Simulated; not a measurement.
**armchair BP nanoribbon (N = 10, H edges): bands under strain**

Aim: is the armchair BP nanoribbon (N = 10, H edges) a metal or a semiconductor?

Method: DFT PBE, plane waves, PAW; relaxation of a wire's period, in the first sound run; inputs show where later runs differ.

This is a report of a sequence of runs, with most program output left out.

### Step 1. Starting point

The cell holds 24 atoms: 10 B, 10 P and 4 H. Its edges and angles: a = 23.887 Å, b = 7.000 Å, c = 5.580 Å, α = 90.0°, β = 90.0°, γ = 90.0°. Vacuum lies along a and b. The structure's axis is c.

### Step 2. Relaxing the period

Band widths follow the bond lengths, so the wire is relaxed first. The atoms and the third cell vector are free; the box across stays fixed as vacuum. A Fermi-Dirac smearing is set since the result may be a metal. The pressure printed is a third of the stress's trace over the whole box, vacuum included; only the stress along the axis is relaxed.

File input.yaml:

```yaml
crystal:
  lattice:
    - [23.887, 0.0, 0.0]
    - [0.0, 7.0, 0.0]
    - [0.0, 0.0, 5.58]
  atoms:
    - { symbol: B, position: [0.196555242, 0.5, 0.0] }
    - { symbol: B, position: [0.331424187, 0.5, 0.0] }
    - { symbol: B, position: [0.466293133, 0.5, 0.0] }
    - { symbol: B, position: [0.601162078, 0.5, 0.0] }
    - { symbol: B, position: [0.736031024, 0.5, 0.0] }
    - { symbol: P, position: [0.196555242, 0.5, 0.333333333] }
    - { symbol: P, position: [0.331424187, 0.5, 0.333333333] }
    - { symbol: P, position: [0.466293133, 0.5, 0.333333333] }
    - { symbol: P, position: [0.601162078, 0.5, 0.333333333] }
    - { symbol: P, position: [0.736031024, 0.5, 0.333333333] }
    - { symbol: H, position: [0.845158853, 0.5, 0.396953405] }
    - { symbol: H, position: [0.146523213, 0.5, 0.456989247] }
    - { symbol: B, position: [0.263989714, 0.5, 0.5] }
    - { symbol: B, position: [0.39885866, 0.5, 0.5] }
    - { symbol: B, position: [0.533727605, 0.5, 0.5] }
    - { symbol: B, position: [0.668596551, 0.5, 0.5] }
    - { symbol: B, position: [0.803465497, 0.5, 0.5] }
    - { symbol: P, position: [0.263989714, 0.5, 0.833333333] }
    - { symbol: P, position: [0.39885866, 0.5, 0.833333333] }
    - { symbol: P, position: [0.533727605, 0.5, 0.833333333] }
    - { symbol: P, position: [0.668596551, 0.5, 0.833333333] }
    - { symbol: P, position: [0.803465497, 0.5, 0.833333333] }
    - { symbol: H, position: [0.154861885, 0.5, 0.896953405] }
    - { symbol: H, position: [0.853497525, 0.5, 0.956989247] }
kpoints:
  mp_grid: { grid: [1, 1, 15] }
scf:
  occupations: { method: fermi_dirac, width: 0.05 }
hamiltonian:
  xc: pbe
relax:
  cell: { fix: [a, b, alpha, beta, gamma] }
  max_steps: 45
  f_tol: 0.03
```

On the command line:

```sh
dft run input.yaml --threads 4 --pin off --max-ram 16384MiB --backend cpu --events-out ev --progress --plain --runs-dir out
```

Elapsed: 60 s, on 4 threads of Arm Neoverse V1, shared host; peak memory 1.6 GiB; 3.7 min of CPU time.

The steps of the relaxation:

| step | energy less that of the first step (eV) | largest force component (eV/Å) | pressure (GPa) | volume (Å³) |
| --- | --- | --- | --- | --- |
| 1 | 0.0000 | 1.3676 | -0.07 | 933.03 |
| 2 | -0.1620 | 0.5538 | -0.02 | 934.08 |
| 3 | -0.1855 | 0.0366 | 0.12 | 932.60 |
| 4 | -0.1857 | 0.0039 | 0.12 | 932.70 |
| 5* | -0.1856 | 0.0038 | 0.12 | 932.70 |

Relaxation steps marked * repeat the geometry before them on a plane-wave basis chosen anew for their cell, so energy and pressure can jump there.

The run keeps the 4 symmetry operations that it works with, so distortions that break them were not tested.

| cell as run | before | after | change |
| --- | --- | --- | --- |
| c (Å) | 5.580 | 5.578 | -0.0 % |

The atoms that moved most (Å, along periodic axes as changes of fractional coordinates times the final cell, across vacuum about the mean position):

| atom | dx | dy | dz | length |
| --- | --- | --- | --- | --- |
| P22 | -0.085 | 0.000 | -0.051 | 0.099 |
| P6 | 0.085 | 0.000 | -0.051 | 0.099 |
| H12 | 0.065 | 0.000 | -0.026 | 0.070 |
| H24 | -0.065 | 0.000 | -0.026 | 0.070 |
| H11 | 0.040 | 0.000 | -0.002 | 0.040 |
| H23 | -0.040 | 0.000 | -0.002 | 0.040 |
| B13 | 0.024 | 0.000 | 0.013 | 0.027 |
| B5 | -0.024 | 0.000 | 0.013 | 0.027 |

The relaxed structure:

```cif
data_structure
_symmetry_space_group_name_H-M 'P 1'
_symmetry_Int_Tables_number 1
_cell_length_a 23.8870
_cell_length_b 7.0000
_cell_length_c 5.5781
_cell_angle_alpha 90.000
_cell_angle_beta 90.000
_cell_angle_gamma 90.000
_cell_volume 932.70
loop_
_atom_site_label
_atom_site_type_symbol
_atom_site_fract_x
_atom_site_fract_y
_atom_site_fract_z
_atom_site_occupancy
B1 B 0.19708 0.50000 0.99936 1
B2 B 0.33178 0.50000 0.00122 1
B3 B 0.46637 0.50000 0.00181 1
B4 B 0.60075 0.50000 0.00219 1
B5 B 0.73504 0.50000 0.00237 1
P6 P 0.20011 0.50000 0.32417 1
P7 P 0.33201 0.50000 0.33448 1
P8 P 0.46646 0.50000 0.33507 1
P9 P 0.60084 0.50000 0.33482 1
P10 P 0.73558 0.50000 0.33612 1
H11 H 0.84685 0.50000 0.39664 1
H12 H 0.14924 0.50000 0.45237 1
B13 B 0.26498 0.50000 0.50237 1
B14 B 0.39927 0.50000 0.50219 1
B15 B 0.53365 0.50000 0.50181 1
B16 B 0.66824 0.50000 0.50122 1
B17 B 0.80294 0.50000 0.49936 1
P18 P 0.26444 0.50000 0.83612 1
P19 P 0.39918 0.50000 0.83482 1
P20 P 0.53356 0.50000 0.83507 1
P21 P 0.66801 0.50000 0.83448 1
P22 P 0.79991 0.50000 0.82417 1
H23 H 0.15317 0.50000 0.89664 1
H24 H 0.85078 0.50000 0.95237 1
```

This step gave:

```
cell length along the wire : 5.578 Å
```

The cell's length comes to 5.578 Å with spin left out.

### Step 3. The wire at its relaxed period

This step: DFT PBE, plane waves, PAW; bands of a perfect wire.

At the relaxed period the bands are computed along the axis; those that cross an energy going forward count the channels that a perfect wire would open there.

File input.yaml:

```yaml
crystal:
  lattice:
    - [23.887, 0.0, 0.0]
    - [0.0, 7.0, 0.0]
    - [0.0, 0.0, 5.578052558]
  atoms:
    - { symbol: B, position: [0.197083575, 0.5, 0.9993602] }
    - { symbol: B, position: [0.331777507, 0.5, 0.001215935] }
    - { symbol: B, position: [0.466371394, 0.5, 0.001808859] }
    - { symbol: B, position: [0.600753254, 0.5, 0.002186187] }
    - { symbol: B, position: [0.73503593, 0.5, 0.002365777] }
    - { symbol: P, position: [0.200106359, 0.5, 0.324168044] }
    - { symbol: P, position: [0.33201145, 0.5, 0.334476135] }
    - { symbol: P, position: [0.466458784, 0.5, 0.335072846] }
    - { symbol: P, position: [0.600842122, 0.5, 0.334822852] }
    - { symbol: P, position: [0.735582387, 0.5, 0.336123465] }
    - { symbol: H, position: [0.846846202, 0.5, 0.396637277] }
    - { symbol: H, position: [0.149240644, 0.5, 0.452371739] }
    - { symbol: B, position: [0.264984809, 0.5, 0.502365777] }
    - { symbol: B, position: [0.399267484, 0.5, 0.502186187] }
    - { symbol: B, position: [0.533649344, 0.5, 0.501808859] }
    - { symbol: B, position: [0.668243231, 0.5, 0.501215935] }
    - { symbol: B, position: [0.802937163, 0.5, 0.4993602] }
    - { symbol: P, position: [0.264438352, 0.5, 0.836123465] }
    - { symbol: P, position: [0.399178616, 0.5, 0.834822852] }
    - { symbol: P, position: [0.533561955, 0.5, 0.835072846] }
    - { symbol: P, position: [0.668009288, 0.5, 0.834476135] }
    - { symbol: P, position: [0.799914379, 0.5, 0.824168044] }
    - { symbol: H, position: [0.153174536, 0.5, 0.896637277] }
    - { symbol: H, position: [0.850780094, 0.5, 0.952371739] }
kpoints:
  mp_grid: { grid: [1, 1, 15] }
  band_path: { path: ["Γ", Z], npoints: 90 }
scf:
  occupations: { method: fermi_dirac, width: 0.05 }
hamiltonian:
  xc: pbe
output:
  dos: { e_range: [-5, 4] }
  write_potential: true
  write_density: true
  volumetric_format: npy
```

It took 2.5 min on 4 threads; peak memory 3.4 GiB; 9.8 min of CPU time.

This step gave:

| Item | Value |
| --- | --- |
| band gap | 1.186 eV |

Electronic bands along the path, in eV, zero at the Fermi level; v1 is the highest filled band, c1 the lowest empty one:

| point | v4 | v3 | v2 | v1 | c1 | c2 | c3 | c4 |
| --- | --- | --- | --- | --- | --- | --- | --- | --- |
| Γ | -1.31 | -1.09 | -0.65 | -0.58 | 0.60 | 0.61 | 0.90 | 1.01 |
| halfway | -1.99 | -1.61 | -1.35 | -1.22 | 1.11 | 1.19 | 1.65 | 1.98 |
| Z | -2.13 | -2.13 | -1.62 | -1.62 | 1.28 | 1.28 | 2.06 | 2.06 |

The gap is 1.19 eV, with spin left out.

The path shows a direct gap of 1.19 eV (valence top at Γ, conduction bottom at Γ).

### Step 4. Strain along the wire, period over the relaxed period 0.96, k-mesh 1×1×12

This step: DFT PBE, plane waves, PAW; relaxation at a fixed period.

The period is set to 0.96 times the relaxed one and the atoms relax within it: strain changes bond lengths and angles, which shifts the bands against each other. Against the first PBE run of this kind, the mesh along the wire has 12 points against 15.

The cell differs from the one that the last finished run ended in (c 5.578 → 5.355 Å).

Edit input.yaml of step 3 so:

```diff
@@ -4,3 +4,3 @@
     - [0.0, 7.0, 0.0]
-    - [0.0, 0.0, 5.578052558]
+    - [0.0, 0.0, 5.3549304557]
   atoms:
@@ -31,3 +31,3 @@
 kpoints:
-  mp_grid: { grid: [1, 1, 15] }
+  mp_grid: { grid: [1, 1, 12] }
   band_path: { path: ["Γ", Z], npoints: 90 }
@@ -37,6 +37,6 @@
   xc: pbe
+relax:
+  max_steps: 40
+  f_tol: 0.02
 output:
-  dos: { e_range: [-5, 4] }
-  write_potential: true
-  write_density: true
-  volumetric_format: npy
+  stress: true
```

Elapsed: 2.6 min, on 4 threads; peak memory 3.4 GiB; 10 min of CPU time.

Relaxation path:

| step | energy less that of the first step (eV) | largest force component (eV/Å) |
| --- | --- | --- |
| 1 | 0.0000 | 1.0822 |
| 2 | -0.1727 | 0.5378 |
| 3 | -0.2259 | 0.0481 |
| 4 | -0.2261 | 0.0142 |

Forces are held to the 4 operations that the run works with; a distortion that breaks them can't arise in this run.

The atoms that moved most (Å):

| atom | dx | dy | dz | length |
| --- | --- | --- | --- | --- |
| H11 | 0.081 | 0.000 | -0.095 | 0.125 |
| H23 | -0.081 | 0.000 | -0.095 | 0.125 |
| H24 | 0.067 | 0.000 | 0.105 | 0.124 |
| H12 | -0.067 | 0.000 | 0.105 | 0.124 |
| B17 | 0.108 | 0.000 | -0.029 | 0.111 |
| B1 | -0.108 | 0.000 | -0.029 | 0.111 |
| P22 | 0.103 | 0.000 | 0.021 | 0.105 |
| P6 | -0.103 | 0.000 | 0.021 | 0.105 |

Final coordinates:

```xyz
24
Lattice="23.8870 0.0000 0.0000 0.0000 7.0000 0.0000 0.0000 0.0000 5.3549" Properties=species:S:1:pos:R:3
B     4.6002    3.5000    5.3227
B     7.8747    3.5000   -0.0077
B    11.1296    3.5000   -0.0043
B    14.3781    3.5000   -0.0025
B    17.6250    3.5000   -0.0051
P     4.6770    3.5000    1.7573
P     7.8834    3.5000    1.8056
P    11.1340    3.5000    1.8079
P    14.3831    3.5000    1.8064
P    17.6412    3.5000    1.8163
H    20.3092    3.5000    2.0289
H     3.4975    3.5000    2.5270
B     6.2625    3.5000    2.6724
B     9.5094    3.5000    2.6750
B    12.7579    3.5000    2.6732
B    16.0127    3.5000    2.6698
B    19.2873    3.5000    2.6452
P     6.2463    3.5000    4.4938
P     9.5044    3.5000    4.4838
P    12.7535    3.5000    4.4854
P    16.0041    3.5000    4.4830
P    19.2105    3.5000    4.4347
H     3.5783    3.5000    4.7064
H    20.3899    3.5000    5.2045
```

Numbers from this step:

```
band gap : 1.107 eV
```

The electronic bands at the labelled points (eV, zero at the Fermi level; v1 is the highest filled band, c1 the lowest empty one):

| point | v4 | v3 | v2 | v1 | c1 | c2 | c3 | c4 |
| --- | --- | --- | --- | --- | --- | --- | --- | --- |
| Γ | -1.24 | -0.96 | -0.68 | -0.55 | 0.56 | 0.64 | 0.92 | 1.08 |
| halfway | -2.01 | -1.63 | -1.49 | -1.29 | 1.05 | 1.15 | 1.63 | 1.96 |
| Z | -2.26 | -2.26 | -1.77 | -1.77 | 1.17 | 1.17 | 1.95 | 1.95 |

The gap is 1.11 eV, against 1.19 eV under PBE at the relaxed period.

### Step 5. Strain along the wire, period over the relaxed period 0.98, k-mesh 1×1×11

The period is set to 0.98 times the relaxed one and the atoms relax within it: strain changes bond lengths and angles, which shifts the bands against each other. Against the first PBE run of this kind, the mesh along the wire has 11 points against 15.

The cell differs from the one that the last finished run ended in (c 5.355 → 5.466 Å).

Edit input.yaml of step 4 so:

```diff
@@ -4,3 +4,3 @@
     - [0.0, 7.0, 0.0]
-    - [0.0, 0.0, 5.3549304557]
+    - [0.0, 0.0, 5.4664915068]
   atoms:
@@ -31,3 +31,3 @@
 kpoints:
-  mp_grid: { grid: [1, 1, 12] }
+  mp_grid: { grid: [1, 1, 11] }
   band_path: { path: ["Γ", Z], npoints: 90 }
```

Wall time 2.7 min (4 threads); peak memory 3.4 GiB.

The steps of the relaxation:

| step | energy less that of the first step (eV) | largest force component (eV/Å) |
| --- | --- | --- |
| 1 | 0.0000 | 0.4716 |
| 2 | -0.0393 | 0.2372 |
| 3 | -0.0503 | 0.0198 |
| 4 | -0.0503 | 0.0201 |
| 5 | -0.0504 | 0.0052 |

Forces are held to the 4 operations that the run works with; a distortion that breaks them can't arise in this run.

The atoms that moved most (Å):

| atom | dx | dy | dz | length |
| --- | --- | --- | --- | --- |
| H24 | 0.032 | 0.000 | 0.054 | 0.063 |
| H12 | -0.032 | 0.000 | 0.054 | 0.063 |
| H11 | 0.039 | 0.000 | -0.049 | 0.062 |
| H23 | -0.039 | 0.000 | -0.049 | 0.062 |
| B17 | 0.052 | 0.000 | -0.014 | 0.054 |
| B1 | -0.052 | 0.000 | -0.014 | 0.054 |
| P22 | 0.050 | 0.000 | 0.011 | 0.051 |
| P6 | -0.050 | 0.000 | 0.011 | 0.051 |

The relaxed structure:

```xyz
24
Lattice="23.8870 0.0000 0.0000 0.0000 7.0000 0.0000 0.0000 0.0000 5.4665" Properties=species:S:1:pos:R:3
B     4.6553    3.5000    5.4485
B     7.9010    3.5000    0.0001
B    11.1350    3.5000    0.0032
B    14.3633    3.5000    0.0053
B    17.5896    3.5000    0.0045
P     4.7299    3.5000    1.7830
P     7.9084    3.5000    1.8351
P    11.1385    3.5000    1.8378
P    14.3671    3.5000    1.8364
P    17.6044    3.5000    1.8453
H    20.2672    3.5000    2.1193
H     3.5331    3.5000    2.5270
B     6.2979    3.5000    2.7377
B     9.5242    3.5000    2.7385
B    12.7525    3.5000    2.7364
B    15.9865    3.5000    2.7334
B    19.2322    3.5000    2.7153
P     6.2831    3.5000    4.5785
P     9.5204    3.5000    4.5696
P    12.7490    3.5000    4.5710
P    15.9791    3.5000    4.5683
P    19.1576    3.5000    4.5162
H     3.6203    3.5000    4.8525
H    20.3543    3.5000    5.2603
```

The electronic bands at the labelled points (eV, zero at the Fermi level; v1 is the highest filled band, c1 the lowest empty one):

| point | v4 | v3 | v2 | v1 | c1 | c2 | c3 | c4 |
| --- | --- | --- | --- | --- | --- | --- | --- | --- |
| Γ | -1.31 | -1.02 | -0.62 | -0.59 | 0.59 | 0.63 | 0.91 | 1.05 |
| halfway | -2.00 | -1.61 | -1.41 | -1.24 | 1.09 | 1.18 | 1.65 | 1.99 |
| Z | -2.19 | -2.19 | -1.69 | -1.69 | 1.24 | 1.24 | 2.01 | 2.01 |

The gap is 1.18 eV, against 1.19 eV under PBE at the relaxed period.

### Step 6. Strain along the wire, period over the relaxed period 1.02, k-mesh 1×1×11

The period is set to 1.02 times the relaxed one and the atoms relax within it: strain changes bond lengths and angles, which shifts the bands against each other. Against the first PBE run of this kind, the mesh along the wire has 11 points against 15.

The cell differs from the one that the last finished run ended in (c 5.466 → 5.690 Å).

Edit input.yaml of step 5 so:

```diff
@@ -4,3 +4,3 @@
     - [0.0, 7.0, 0.0]
-    - [0.0, 0.0, 5.4664915068]
+    - [0.0, 0.0, 5.6896136091]
   atoms:
```

It took 2.7 min on 4 threads; peak memory 3.5 GiB.

Step by step:

| step | energy less that of the first step (eV) | largest force component (eV/Å) |
| --- | --- | --- |
| 1 | 0.0000 | 0.3468 |
| 2 | -0.0318 | 0.1766 |
| 3 | -0.0391 | 0.0135 |
| 4 | -0.0391 | 0.0133 |

The run keeps the 4 symmetry operations that it works with, so distortions that break them were not tested.

The atoms that moved most (Å):

| atom | dx | dy | dz | length |
| --- | --- | --- | --- | --- |
| H23 | 0.033 | 0.000 | 0.053 | 0.062 |
| H11 | -0.033 | 0.000 | 0.053 | 0.062 |
| H12 | 0.029 | 0.000 | -0.054 | 0.061 |
| H24 | -0.029 | 0.000 | -0.054 | 0.061 |
| B1 | 0.047 | 0.000 | 0.015 | 0.049 |
| B17 | -0.047 | 0.000 | 0.015 | 0.049 |
| P6 | 0.046 | 0.000 | -0.011 | 0.047 |
| P22 | -0.046 | 0.000 | -0.011 | 0.047 |

Final coordinates:

```xyz
24
Lattice="23.8870 0.0000 0.0000 0.0000 7.0000 0.0000 0.0000 0.0000 5.6896" Properties=species:S:1:pos:R:3
B     4.7547    3.5000    5.7013
B     7.9447    3.5000    0.0118
B    11.1440    3.5000    0.0146
B    14.3386    3.5000    0.0171
B    17.5304    3.5000    0.0203
P     4.8255    3.5000    1.8336
P     7.9501    3.5000    1.8973
P    11.1458    3.5000    1.9004
P    14.3405    3.5000    1.8995
P    17.5431    3.5000    1.9057
H    20.1960    3.5000    2.3095
H     3.5936    3.5000    2.5199
B     6.3571    3.5000    2.8651
B     9.5489    3.5000    2.8619
B    12.7435    3.5000    2.8594
B    15.9428    3.5000    2.8566
B    19.1328    3.5000    2.8565
P     6.3444    3.5000    4.7505
P     9.5470    3.5000    4.7443
P    12.7417    3.5000    4.7452
P    15.9374    3.5000    4.7421
P    19.0620    3.5000    4.6784
H     3.6915    3.5000    5.1543
H    20.2939    3.5000    5.3647
```

Electronic bands along the path, in eV, zero at the Fermi level; v1 is the highest filled band, c1 the lowest empty one:

| point | v4 | v3 | v2 | v1 | c1 | c2 | c3 | c4 |
| --- | --- | --- | --- | --- | --- | --- | --- | --- |
| Γ | -1.24 | -1.17 | -0.71 | -0.56 | 0.58 | 0.62 | 0.88 | 0.97 |
| halfway | -1.94 | -1.62 | -1.29 | -1.20 | 1.12 | 1.19 | 1.64 | 1.96 |
| Z | -2.09 | -2.09 | -1.57 | -1.57 | 1.31 | 1.31 | 2.09 | 2.09 |

The gap is 1.14 eV, against 1.19 eV under PBE at the relaxed period.

(Part 1 of 2 ends here.)

[Logs are printed without paths, hosts, clocks, repeated set-up lines and the standing remarks that a program may print on its own settings, such as how far it seeks lower states.]

[Hosts, paths, dates, database ids (printed as entryN), source tags and the programs' standing remarks are cut or masked in the printed files.]
